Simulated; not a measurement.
input.yaml

```yaml
crystal:
  lattice:
    - [2.9406369434, 0.0, 0.0]
    - [0.0, 2.9406369434, 0.0]
    - [0.0, 0.0, 2.9406369434]
  atoms:
    - { symbol: Cd, position: [0.0, 0.0, 0.0] }
hamiltonian:
  xc: r2scan0
  pseudopotentials:
    kind: paw
    paw:
      Cd: "pseudopotentials/Cd.paw"
basis:
  ecutwfc: 500
  fft_grid_basis: typed
kpoints:
  mp_grid: { grid: [6, 6, 6], shift: [0, 0, 0] }
magnetization:
  spin_polarized: false
scf:
  occupations: { method: fermi_dirac, width: 0.1 }
```

and its output:

```
Engine: dft, aarch64-unknown-linux-gnu
Pseudopotentials: kind: paw
Pseudopotential: Cd, paw, valence charge 20, recommended cutoff 500 eV (meta_gga) 
Functional definition: r2SCAN0
  parameter a = 0.25
  parameter k0 = 0.174
  parameter k1 = 0.065
  parameter a1 = 4.9479
  exchange = (1 - a)*r2scan_x(k0 = k0, k1 = k1, a1 = a1) + a*exact_x
  correlation = r2scan_c
Crystal: 1 atoms, lattice volume = 25.429 Å³
Basis set: ecut = 500 eV, 619 PW (Γ), exchange–correlation on 96×96×96 points (64 copies of the dense FFT grid, shifted against one another)
Bands: 14, of which v1, the nominal top of the filled ones, is band 10 counted from 1 (9 counted from 0)
Symmetry: 48 space group operations
Space group: Pm-3m (ITA 221), of the structure as read, at distance tolerance 2.9e-5 Å
k-points: 20 of 216
Non-local potential: Cd, projectors of the file, l = 0: 3, l = 1: 2, l = 2: 2, l = 3: 1
PAW form: soft (Blöchl's): semilocal exchange-correlation on the pseudo side does not see the compensation charge
PAW frozen core: Cd, regenerated for the run's functional, and the local potential with it (the file was generated under x = pbe(κ = 0.804, μ = 0.2195149727645171), c = pbe(β = 0.06672455060314922))
PAW one-centre angular grid: Cd, 590 points (default); XC on 160 Gauss nodes
Initial density: superposition of atomic densities (neutral atoms: chi_scale 0, normalization atom), corrected by the library's trained network
Initial wavefunctions: pseudopotential atomic-orbital guess
Functional: x = r2scan, c = r2scan; τ floored in thin density (d = 2e-4 eV/Å³), warm-up for x = 0.75 r2scan + 0.25 exact, c = r2scan; τ floored in thin density (d = 2e-4 eV/Å³)
SCF iter   1: F=—  HF=-8268.058254 eV  |F-HF|=—  |Δ(HF+E_count)|=         —  Δρ=5.86e-3  dr2=6.97e-3  dr2_τ=3.55e-3  ethr=1.77e-3  ⟨swp⟩=11.2  Hψ=1345  notcnv=0
SCF iter   2: F=—  HF=-8268.060763 eV  |F-HF|=—  |Δ(HF+E_count)|=   2.51e-3  Δρ=3.20e-3  dr2=7.64e-4  dr2_τ=2.01e-4  ethr=3.49e-5  ⟨swp⟩=3.0  Hψ=667  notcnv=0  defer=1
SCF iter   3: F=—  HF=-8268.060700 eV  |F-HF|=—  |Δ(HF+E_count)|=   6.25e-5  Δρ=9.35e-4  dr2=1.28e-4  dr2_τ=9.89e-6  ethr=3.82e-6  ⟨swp⟩=3.0  Hψ=570  notcnv=0  defer=1
iter 4 solved again at ethr=2.51e-9 eV; its pass at ethr=6.38e-7 eV (dr2=5.03e-7 eV) is discarded
SCF iter   4: F=—  HF=-8268.060684 eV  |F-HF|=—  |Δ(HF+E_count)|=   1.58e-5  Δρ=7.16e-5  dr2=4.83e-7  dr2_τ=1.74e-7  ethr=2.51e-9  ⟨swp⟩=3.9  Hψ=1148  notcnv=0
SCF iter   5: F=—  HF=-8268.060685 eV  |F-HF|=—  |Δ(HF+E_count)|=   5.08e-7  Δρ=2.03e-5  dr2=2.36e-8  dr2_τ=1.70e-8  ethr=2.41e-9  ⟨swp⟩=3.0  Hψ=589  notcnv=0
SCF iter   6: F=—  HF=-8268.060685 eV  |F-HF|=—  |Δ(HF+E_count)|=   1.13e-7  Δρ=2.06e-6  dr2=1.06e-9  dr2_τ=6.78e-11  ethr=1.18e-10  ⟨swp⟩=3.2  Hψ=645  notcnv=0
SCF iter   7: F=-8268.060685 eV  HF=-8268.060685 eV  |F-HF|=2.18e-11  |Δ(HF+E_count)|=   3.19e-9  Δρ=4.36e-7  dr2=5.04e-11  dr2_τ=2.79e-12  ethr=5.28e-12  ⟨swp⟩=3.1  Hψ=602  notcnv=0
SCF 1 converged in 7 iterations: F = -8268.060685 eV  dr2 = 5.04e-11
Initial density: handed on by an earlier stage of this run
Initial wavefunctions: those handed on with the density
Functional: x = 0.75 r2scan + 0.25 exact, c = r2scan; τ floored in thin density (d = 2e-4 eV/Å³)
Frozen-core exchange: fock
iter 1 solved again at ethr=1.58e-5 eV; its pass at ethr=1.00e-1 eV (dr2=3.17e-3 eV) is discarded
SCF iter   1: F=—  HF=-8267.692990 eV  |F-HF|=—  |Δ(HF+E_count)|=         —  Δρ=5.22e-3  dr2=6.19e-3  dr2_τ=9.51e-4  ethr=1.58e-5  ⟨swp⟩=4.4  Hψ=1409  notcnv=0
eigensolver tolerance schedule calibrated: the retry pair's looser diagonalisation under-reported the residual by θ = 0.46 (0.12/decade); ethr = c·dr2/N_el runs at the constant in force after the calibration composes with the one it found (an armed cap, an earlier calibration), c = 6.8e-2
SCF iter   2: F=—  HF=-8267.693388 eV  |F-HF|=—  |Δ(HF+E_count)|=   3.98e-4  Δρ=2.07e-3  dr2=4.40e-4  dr2_τ=1.58e-4  ethr=1.58e-5  ⟨swp⟩=3.0  Hψ=617  notcnv=0
SCF iter   3: F=—  HF=-8267.693572 eV  |F-HF|=—  |Δ(HF+E_count)|=   1.84e-4  Δρ=7.35e-4  dr2=4.59e-5  dr2_τ=9.50e-6  ethr=1.47e-6  ⟨swp⟩=3.0  Hψ=534  notcnv=0
SCF iter   4: F=—  HF=-8267.693595 eV  |F-HF|=—  |Δ(HF+E_count)|=   2.32e-5  Δρ=3.42e-4  dr2=2.03e-5  dr2_τ=3.82e-7  ethr=1.55e-7  ⟨swp⟩=3.5  Hψ=771  notcnv=0
SCF iter   5: F=-8267.693586 eV  HF=-8267.693586 eV  |F-HF|=1.02e-8  |Δ(HF+E_count)|=   9.04e-6  Δρ=3.16e-5  dr2=1.37e-7  dr2_τ=3.66e-9  ethr=6.83e-8  ⟨swp⟩=3.0  Hψ=621  notcnv=0
SCF 2 stopped early in 5 iterations: F = -8267.693586 eV  dr2 = 1.37e-7
hybrid outer 1: dexx = +2.618e-3 eV, tail = 8.88e-6 eV
Frozen-core exchange: fock
SCF iter   1: F=—  HF=-8267.693676 eV  |F-HF|=—  |Δ(HF+E_count)|=         —  Δρ=5.89e-5  dr2=2.27e-7  dr2_τ=3.60e-7  ethr=2.22e-7  ⟨swp⟩=4.5  Hψ=697  notcnv=0
SCF iter   2: F=—  HF=-8267.693676 eV  |F-HF|=—  |Δ(HF+E_count)|=   1.64e-7  Δρ=2.80e-5  dr2=1.12e-7  dr2_τ=9.00e-9  ethr=1.11e-9  ⟨swp⟩=4.0  Hψ=742  notcnv=0
iter 3 solved again at ethr=3.63e-11 eV; its pass at ethr=5.59e-10 eV (dr2=7.26e-9 eV) is discarded
SCF iter   3: F=-8267.693676 eV  HF=-8267.693676 eV  |F-HF|=5.27e-9  |Δ(HF+E_count)|=   2.10e-8  Δρ=1.07e-5  dr2=7.65e-9  dr2_τ=3.23e-9  ethr=3.63e-11  ⟨swp⟩=3.2  Hψ=1155  notcnv=0  defer=3
SCF 3 converged in 3 iterations: F = -8267.693676 eV  dr2 = 7.65e-9
hybrid outer 2: dexx = +1.360e-7 eV, tail = 3.69e-8 eV, Δε = 1.90e-3 eV (about 1.36e-4 eV left of the loop's levels)
hybrid SCF converged: 2 outer / 8 inner (+7 warm-up), last move |dexx| = 1.36e-7 eV, tail = 3.69e-8 eV
Stability not checked: this state was not tested for a lower state beside it, because the functional holds exact exchange (a hybrid, or Hartree-Fock), whose exchange loop this test does not read (fock_operator; see scf.lower_state_search)
Free energy (F): -8267.693676 eV
Frozen-core exchange: fock
Harris-Foulkes:  -8267.693676 eV  (|F-HF|=5.27e-9)
Internal energy: -8267.690386 eV  (E = F + TS)
E sigma→0 (E₀):  -8267.692031 eV
Entropy (-TS):   -0.003290 eV (-3.290 meV/atom)
Fermi energy:    11.617991 eV
--- Per-component energies (eV) ---
  E_band       = -528.347167
  E_kinetic    = 507.282053
  E_local      = -3288.555014  (includes V_loc(G=0)·N_el)
  E_nonlocal   = 32.114420
  E_hartree    = 1534.672316
  E_xc         = -130.669674
  E_vxc        = -188.635185  (∫ρ·V_xc dr)
  E_exx        = -96.153213  (= α·E_x^exact, valence–valence)
  E_paw        = -4046.682978  (= ΣΔE_a)
  E_vpaw       = -480.100842  (= ΣTr[D̂ρ^β])
  E_aug_tail   = 0.000006  (compensation charges beyond the density's cutoff)
  E_vtau       = 12.504805  (kinetic-family band-sum trace: ∫τ·v_τ [+ j·A + Jᵃ·Aᵃ] dr)
  E_ewald      = -2778.723019
  E_core_change = -0.975283  (= ΣΔE_core)
  E_smearing   = -0.003290  (= −TS)
  E_closure    = 0.000000  (closes the sum)
  Σ components = -8267.693676   (vs F -8267.693676, Δ=0.00e0)
--- Band table (eV; the first three rows and the last of 20) ---
  k-point 0: bands = ["-99.2719", "-58.2883", "-58.2883", "-58.2883", "-0.5114", "-0.5114", "1.0408", "1.0408", "1.0408", "2.2089", "23.0619", "23.0619"]
  k-point 1: bands = ["-99.2714", "-58.3006", "-58.2872", "-58.2872", "-0.4788", "-0.2835", "0.9211", "0.9211", "1.0505", "2.8526", "18.9038", "23.7728"]
  k-point 2: bands = ["-99.2697", "-58.3258", "-58.2850", "-58.2850", "-0.4126", "0.1098", "0.6899", "0.6899", "1.0704", "4.8939", "13.6614", "25.6516"]
  k-point 19: bands = ["-99.2626", "-58.3300", "-58.3300", "-58.3300", "-0.0788", "-0.0788", "-0.0788", "1.5251", "1.5251", "17.3247", "17.3247", "17.3247"]
  guard bands above this table: 2 of the run's 14 bands. The solve was not asked for them (output.publish_guard_bands: true or output.eigenvalues: true publishes all)
```

Launched by

```sh
dft run input.yaml --threads 4 --pin off --max-ram 8192MiB --backend cpu --events-out ev --progress --plain --runs-dir out
```

On 4 threads of Arm Neoverse V2 (shared host) this took about 3.4 s of wall time and 10 s of CPU time, with 1 GiB at the peak.
